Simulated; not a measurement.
## EuMg2Sb2, settings compared

Launch command:

```bash
dft run input.yaml --threads 1 --pin off --max-ram 2560MiB --backend cpu --events-out ev --progress --plain --runs-dir out
```

The input file (plane waves):

```yaml
crystal:
  lattice:
    - [4.672478, -0.002778, 0.004798]
    - [-2.338645, 4.048093, -0.003937]
    - [0.007894, -0.002922, 7.697016]
  atoms:
    - { symbol: Mg, position: [0.297246, 0.639785, 0.612026] }
    - { symbol: Mg, position: [0.706391, 0.344749, 0.362999] }
    - { symbol: Sb, position: [0.659012, 0.350824, 0.786942] }
    - { symbol: Sb, position: [0.334673, 0.678308, 0.269598] }
    - { symbol: Eu, position: [0.950202, 0.981911, 0.998338], spin: 6.9 }
kpoints:
  mp_grid: { grid: [5, 5, 3], shift: [0.5, 0.5, 0.5] }
magnetization:
  spin_polarized: true
scf:
  occupations: { method: fermi_dirac, width: 0.0152 }
hamiltonian:
  pseudopotentials: { kind: paw }
  xc: pbe
  hubbard:
    projectors: all-electron-ortho-atomic
    sites: [{ species: Eu, l: f, u_eff: 3.79 }]
basis:
  ecutwfc: 420
output:
  forces: true
  stress: true
  eigenvalues: true
  write_density: true
  write_potential: true
  elf: true
  volumetric_format: npy
```

Origin of the cell: a strained cell with displaced atoms, so it need not be a known compound.

Output of this run (shortened):

```
Mg: projections on atomic orbitals take those of the free atom [He] 2s2 2p6 3s2, of charge +0.00 (hamiltonian.pseudopotentials.projection_atoms); the dataset's partial waves leave at most 2.0 […]
Sb: projections on atomic orbitals take those of the free atom [Kr] 4d10 5s2 5p3, of charge +0.00 (hamiltonian.pseudopotentials.projection_atoms); the dataset's partial waves leave at most 3. […]
Eu: projections on atomic orbitals take those of the free atom [Kr 4d10] 4f7 5s2 5p6 5d0 6s2, of charge +0.00 (hamiltonian.pseudopotentials.projection_atoms); the dataset's partial waves leav […]
Pseudopotentials: kind: paw
Pseudopotential: Mg, paw, valence charge 10, recommended cutoff 420 eV (normal), Mg.paw
Pseudopotential: Sb, paw, valence charge 15, recommended cutoff 420 eV (normal), Sb.paw
Pseudopotential: Eu, paw, valence charge 17, recommended cutoff 420 eV (normal), Eu.paw
Functional definition: PBE
  exchange = pbe_x(kappa = kappa, mu = beta*pi^2/3)
  correlation = pbe_c(beta = beta)
Crystal: 5 atoms, lattice volume = 145.536 Å³
Basis set: ecut = 420 eV, 2829 PW (Γ), exchange–correlation on 64×64×108 points (8 copies of the dense FFT grid, shifted against one another)
[… 11 lines left out …]
Initial density: superposition of atomic densities (chi_scale 0.1, normalization cell, long waves kept (reshape's long-wave potential 0.12 eV rms))
Functional: x = pbe(κ = 0.804, μ = 0.219515), c = pbe(β = 0.066725)
SCF iter   1: F=—  HF=-25584.768908 eV  Δρ=3.69e-2  dr2=3.08e0  dr2_m=5.50e-1  M=7.000 μB ∫|m|=7.125 μB  defer=20
SCF iter   2: F=—  HF=-25598.036703 eV  Δρ=2.95e-1  dr2=1.29e2  dr2_m=3.04e1  M=3.513 μB ∫|m|=3.554 μB  recentre
SCF iter   3: F=—  HF=-25584.774274 eV  Δρ=3.59e-2  dr2=2.86e0  dr2_m=5.04e-1  M=7.000 μB ∫|m|=7.128 μB
SCF iter   4: F=—  HF=-25584.809626 eV  Δρ=3.38e-2  dr2=2.51e0  dr2_m=4.35e-1  M=7.000 μB ∫|m|=7.129 μB
SCF iter   5: F=—  HF=-25584.907519 eV  Δρ=2.97e-2  dr2=1.92e0  dr2_m=3.29e-1  M=7.000 μB ∫|m|=7.135 μB
[… 10 lines left out …]
SCF iter   3: F=—  HF=-25586.098563 eV  Δρ=8.89e-5  dr2=1.94e-4  dr2_m=8.38e-7  M=7.000 μB ∫|m|=7.200 μB
SCF iter   4: F=—  HF=-25586.098519 eV  Δρ=2.35e-5  dr2=3.29e-5  dr2_m=2.53e-8  M=7.000 μB ∫|m|=7.200 μB
SCF iter   5: F=—  HF=-25586.098510 eV  Δρ=1.81e-5  dr2=2.73e-6  dr2_m=6.02e-8  M=7.000 μB ∫|m|=7.200 μB
SCF iter   6: F=—  HF=-25586.098509 eV  Δρ=3.94e-6  dr2=1.20e-7  dr2_m=1.90e-9  M=7.000 μB ∫|m|=7.201 μB
SCF iter   7: F=-25586.098509 eV  HF=-25586.098509 eV  Δρ=1.02e-6  dr2=9.61e-9  dr2_m=8.68e-11  M=7.000 μB ∫|m|=7.201 μB
SCF 1 converged in 7 iterations: F = -25586.098509 eV  dr2 = 9.61e-9
SCF converged after 20 iterations (13 of them in the search for the orbital order of the open f shells)
Magnetization: 7.0000 μB (37.0000 up, 30.0000 down)
Absolute magnetization: 7.2021 μB (∫|ρ↑−ρ↓|, with the PAW one-centre terms)
Spin contamination: 0.0131 ħ² per cell (⟨S²⟩ above its minimum at these occupations)
Per-site moments (μB) at R_I (Å): [(-0.007006, 1.089653), (-0.002760, 1.089571), (-0.026524, 1.201621), (-0.016655, 1.089571), (6.869340, 1.249548)]
Free energy (F): -25586.098509 eV
Harris-Foulkes:  -25586.098509 eV  (|F-HF|=6.48e-10)
Internal energy: -25586.098509 eV  (E = F + TS)
E sigma→0 (E₀):  -25586.098509 eV
Fermi energy:    8.350251 eV
--- Per-component energies (eV) ---
  E_band       = -1095.531479
  E_kinetic    = 919.905759
  E_local      = -8853.136169  (includes V_loc(G=0)·N_el)
  E_nonlocal   = 1396.742507
  E_hartree    = 3601.794560
  E_xc         = -512.817964
  E_vxc        = -471.426515  (∫ρ·V_xc dr)
  E_hubbard    = 0.086870  (on-site DFT+U / exact-exchange correction)
  E_vhub       = -13.052288  (the Hubbard potential's part of the band-sum identity)
  E_paw        = -16130.177057  (= ΣΔE_a)
  E_vpaw       = -1278.153218  (= ΣTr[D̂ρ^β])
  E_aug_tail   = -0.000009  (compensation charges beyond the density's cutoff)
  E_ewald      = -6008.497006
  E_smearing   = -0.000000  (= −TS)
[… 3 lines left out …]
  atom   2  Mg    -1.101946    -0.276892     0.519493
  atom   3  Sb    -0.226753    -0.665435    -1.407774
  atom   4  Sb     0.635906     0.085725    -1.085318
  atom   5  Eu     0.442405     0.530106     0.321728
  max |Σ_I F_I| component: 1.28e-5 eV/Å
--- Stress (GPa, compression-positive) ---
        2.354084       1.041245      -0.343154
        1.041245       2.805702       0.294427
       -0.343154       0.294427       2.817552
  P = ⅓ Tr σ = 2.6591 GPa (26.591 kbar)
Occupation matrices written to <dir>
```

The same input was run again with these changes:

1. `accuracy` default → high; `basis.ecutwfc` 420 → "200 eV"; `scf.algorithm` default → density_mixing
2. `basis.ecutwfc` 420 → "800 eV"
3. `hamiltonian.xc` pbe → revpbe
4. `scf.algorithm` default → direct_min; `hamiltonian.hubbard` { projectors: all-electron-ortho-atomic, sites: [{ species: Eu, l: f, u_eff: 3.79 }] } → { sites: [{ species: Eu, l: f, u_eff: 2.0 }], double_counting: amf }

| run | end | SCF iterations | P (GPa) | max force component (eV/Å) | moment (μB) | ΔE(σ→0) (meV/atom) |
| --- | --- | --- | --- | --- | --- | --- |
| base | converged | 20 | 2.66 | 1.652 | 7.00 | 0 |
| 1 | converged | 15 | 1.34 | 1.400 | 7.00 | 6941.03 |
| 2 | converged | 15 | 2.66 | 1.652 | 7.00 | -1.78 |
| 3 | converged | 20 | 3.79 | 1.682 | 7.00 | – |
| 4 | converged | 18 | 2.17 | 1.633 | 7.00 | – |

Energies are compared only where functional, datasets, charge and starting cell are the same.

Not properties of the system: run 1 (too coarse or loose: `basis.ecutwfc` = "200 eV").

Caveats of the base run: no spin-orbit coupling, though heavy elements are present; one start, so the magnetic state may not be the lowest.

Run 1: the cutoff lies below the datasets' advice.
Run 3: forces of this functional can be a tenth off on datasets made under PBE.
Run 4: the k mesh is coarse if the cell is a metal.

Time of the base run: 93 s of wall time on 1 CPU thread(s) of a shared host, from the program's own first density.
